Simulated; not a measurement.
Level of theory: DFT PBE, scalar-relativistic, plane waves, PAW. All cells share a 420 eV cutoff and Γ-centred k meshes spaced at most about 0.3 Å⁻¹ (2π included). No spin polarisation.

Temperature and zero-point effects are left out.

**Question.** Which of these relaxed structures of BeCd3S4 is the lowest in energy?
A.

```
CELL_PARAMETERS angstrom
5.65169 0.00000 0.00000
0.00000 5.65169 0.00000
0.00000 0.00000 5.65169
ATOMIC_POSITIONS crystal
Be 0.00000 0.00000 0.00000
Cd 0.50000 0.00000 0.50000
Cd 0.00000 0.50000 0.50000
Cd 0.50000 0.50000 0.00000
S 0.77920 0.77920 0.22080
S 0.77920 0.22080 0.77920
S 0.22080 0.77920 0.77920
S 0.22080 0.22080 0.22080
```

B.

```
CELL_PARAMETERS angstrom
7.96454 0.00000 0.00000
0.00000 6.90916 0.00000
0.00000 0.00000 6.54326
ATOMIC_POSITIONS crystal
Be 0.00000 0.82700 0.99300
Be 0.50000 0.17300 0.49300
Cd 0.74732 0.67217 0.49669
Cd 0.25268 0.67217 0.49669
Cd 0.00000 0.15095 0.49304
Cd 0.24732 0.32783 0.99669
Cd 0.75268 0.32783 0.99669
Cd 0.50000 0.84905 0.99304
S 0.00000 0.82102 0.31841
S 0.00000 0.11772 0.88408
S 0.22153 0.68264 0.88655
S 0.77847 0.68264 0.88655
S 0.50000 0.17898 0.81841
S 0.50000 0.88228 0.38407
S 0.27847 0.31736 0.38655
S 0.72153 0.31736 0.38655
```

**Answer.** B. The other, A, lies 26 meV/atom higher. Forms: B Pmn2_1; A P-43m. Counting S atoms around Be and Cd (those within 1.25 times the shortest such distance or 1.15 times the sum of covalent radii): B has Be 4, Cd 4; A has Be 4, Cd 4. Both come from invented guesses.

Cells relaxed within their symmetry can be saddle points. Some candidate types were left out of the draw beforehand, so a known form may be missing.
